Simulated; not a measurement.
**CaTi2PbO6: the band gap up the ladder of functionals**

The task here is to estimate one member of a computed series from the others.

Program: an electronic-structure code. PAW datasets, plane waves. No spin polarisation. The prototype was imposed, so other structures may be more stable.

## Starting point

The cell was relaxed beforehand with r2SCAN.

It is tetragonal, P4/mmm (No. 123); a = 3.892 Å, c = 7.795 Å in the conventional setting, 11.81 Å³ an atom. Ca has 12 O at 2.69–2.75 Å; Ti has 6 O at 1.91–1.99 Å; O has 2 Ti at 1.95 Å and 2 Ca at 2.69 Å and 2 Pb at 2.82 Å; O has 2 Ti at 1.91 Å and 4 Ca at 2.75 Å; Pb has 12 O at 2.75–2.82 Å.

Coordinates:

```cif
data_structure
_symmetry_space_group_name_H-M 'P4/mmm'
_symmetry_Int_Tables_number 123
_cell_length_a 3.8918
_cell_length_b 3.8918
_cell_length_c 7.7946
_cell_angle_alpha 90.000
_cell_angle_beta 90.000
_cell_angle_gamma 90.000
_cell_volume 118.06
loop_
_atom_site_label
_atom_site_type_symbol
_atom_site_symmetry_multiplicity
_atom_site_Wyckoff_symbol
_atom_site_fract_x
_atom_site_fract_y
_atom_site_fract_z
_atom_site_occupancy
Ca1 Ca 1 a 0.00000 0.00000 0.00000 1
Ti1 Ti 2 h 0.50000 0.50000 0.24458 1
O1 O 4 i 0.00000 0.50000 0.23885 1
O2 O 1 c 0.50000 0.50000 0.00000 1
Pb1 Pb 1 b 0.00000 0.00000 0.50000 1
O3 O 1 d 0.50000 0.50000 0.50000 1
```

The first run:

File input.yaml:

```yaml
crystal:
  lattice:
    - [3.8917505507, 0.0, 0.0]
    - [0.0, 3.8917505507, 0.0]
    - [0.0, 0.0, 7.7946491231]
  atoms:
    - { symbol: Ca, position: [0.0, 0.0, 0.0] }
    - { symbol: Ti, position: [0.5, 0.5, 0.2445772316] }
    - { symbol: O, position: [0.0, 0.5, 0.2388452552] }
    - { symbol: O, position: [0.5, 0.0, 0.2388452552] }
    - { symbol: O, position: [0.5, 0.5, 0.0] }
    - { symbol: Pb, position: [0.0, 0.0, 0.5] }
    - { symbol: Ti, position: [0.5, 0.5, 0.7554227684] }
    - { symbol: O, position: [0.0, 0.5, 0.7611547448] }
    - { symbol: O, position: [0.5, 0.0, 0.7611547448] }
    - { symbol: O, position: [0.5, 0.5, 0.5] }
kpoints:
  mp_grid: { grid: [6, 6, 4] }
  band_path:
    path:
      - [[0.0, 0.0, 0.0], [-5.380120935043e-54, 0.5, 0.0], [0.5, 0.5, 0.0], [0.0, 0.0, 0.0], [0.0, 0.0, 0.5], [-5.380120935043e-54, 0.5, 0.5], [0.5, 0.5, 0.5], [0.0, 0.0, 0.5]]
      - [[-5.380120935043e-54, 0.5, 0.0], [-5.380120935043e-54, 0.5, 0.5]]
      - [[0.5, 0.5, 0.0], [0.5, 0.5, 0.5]]
    npoints: 10
hamiltonian:
  xc: pbe
scf:
  occupations: { method: fermi_dirac, width: 0.02 }
  n_extra_bands: 6
output:
  forces: true
  stress: true
  eigenvalues: true
```

Launch:

```
dft run input.yaml --threads 4 --pin off --max-ram 6451MiB --backend cpu --events-out ev --progress --plain --runs-dir out
```

Steps of the session up to this table: PBE band path; r2SCAN; HSE06; Single point with PBE+SOC; PBE0.

One of the session's tables, all rows but one given; the rest of the session is left out.

| level | gap (eV) |
| --- | --- |
| PBE | 1.96 |
| r2SCAN | 2.33 |
| HSE06 | ? |
| PBE+SOC | 1.95 |
| PBE0 | 4.01 |

Estimate the missing values for HSE06.

As computed: gap (eV): 3.29. In the column «gap (eV)» it lies between r2SCAN (2.33) and PBE0 (4.01).

Meshes: PBE 6×6×4, r2SCAN 6×6×4, HSE06 4×4×2, PBE+SOC 6×6×4, PBE0 4×4×2

Against HSE06, PBE is short by 1.33 eV, at 59 % of it, and r2SCAN 71 %. PBE0 lies 0.72 eV above HSE06, which differs from it by screening the long-range exchange.

To keep in mind: Warnings in the runs' records: stress scf threshold loose, stress exchange threshold loose.

Timing: 5 timed runs behind this (inputs of 10 atoms) took 11 s to 1.9 min of wall time each (median 62 s), on 4 threads of Arm Neoverse N1. Among them: PBE band structure, 11 s; r2SCAN single point, 15 s; PBE0 single point, 1.8 min; HSE06 single point, 1.9 min. Each time covers all that its run computed. The hosts were shared with other jobs. The program was a development build.
